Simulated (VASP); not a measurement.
Wanted: the native input for a VASP 6.6.1 run.

| Item | Value |
| --- | --- |
| Task | single point |
| Functional | r2SCAN |
| Potentials or basis | VASP PAW PBE potentials, release 64 (Mg, Se) |
| Cutoff | 520 eV |
| k mesh | 8 × 8 × 8 |
| Occupations | gaussian, width 0.01 eV |
| Spin | no spin polarisation |
| Dipole correction | no |
| Further INCAR settings | ALGO = Normal; EDIFF = 1e-06; NBANDS = 11 |

Crystal: MgSe.

```
Mg Se
1.0
     0.15620    2.73951    2.73951
     2.73951    0.15620    2.73951
     2.73951    2.73951    0.15620
Mg Se
1 1
Cartesian
  0.0000 0.0000 0.0000
  2.8176 2.8176 2.8176
```

The cell was built by a generator and needn't be a form met in nature.

The cell isn't the ideal one: epitaxial_111 strain -5.6%.

One way to write it, as run:

POSCAR

```
MgSe
1.0
    0.1561950556      2.7395069736      2.7395069736
    2.7395069736      0.1561950556      2.7395069736
    2.7395069736      2.7395069736      0.1561950556
Mg Se
1 1
Direct
    0.0000000000      0.0000000000      0.0000000000
    0.5000000000      0.5000000000      0.5000000000
```

INCAR.step1

```
SYSTEM = MgSe
PREC = Accurate ; ENCUT = 520
ISMEAR = 0 ; SIGMA = 0.01
LREAL = .FALSE. ; LASPH = .TRUE.
NELM = 100 ; NBANDS = 11
GGA = PE ; ALGO = Normal
EDIFF = 1E-4 ; LWAVE = .TRUE.
LCHARG = .FALSE.
```

INCAR.step2

```
SYSTEM = MgSe
PREC = Accurate ; ENCUT = 520
EDIFF = 1E-6 ; ISMEAR = 0
SIGMA = 0.01 ; LREAL = .FALSE.
LASPH = .TRUE. ; NELM = 100
ALGO = Normal ; ISIF = 2
LWAVE = .FALSE. ; LCHARG = .FALSE.
METAGGA = R2SCAN ; LMIXTAU = .TRUE.
NBANDS = 11 ; ISTART = 1
```

KPOINTS

```
Automatic mesh
0
G
  8 8 8
  0 0 0
```

Potentials or basis: VASP PAW PBE potentials, release 64 (Mg, Se).

Run with:

```sh
$ cat potpaw_PBE.64/Mg/POTCAR potpaw_PBE.64/Se/POTCAR > POTCAR
$ cp INCAR.step1 INCAR
$ mpirun -np 1 vasp_std > vasp.out
$ cp INCAR.step2 INCAR
$ mpirun -np 1 vasp_std > vasp.out
```

It gave:

The pressure is 6.5 GPa. The band gap on the k mesh is 2.11 eV, indirect (least direct gap 3.43 eV).

Caveat: the PAW data sets were made with another functional, which shifts forces and pressure a little.

Run time: 86 s on 1 thread of Intel(R) Xeon(R) Platinum 8488C (Sapphire Rapids), with other jobs on the host, peak memory 0.18 GiB.
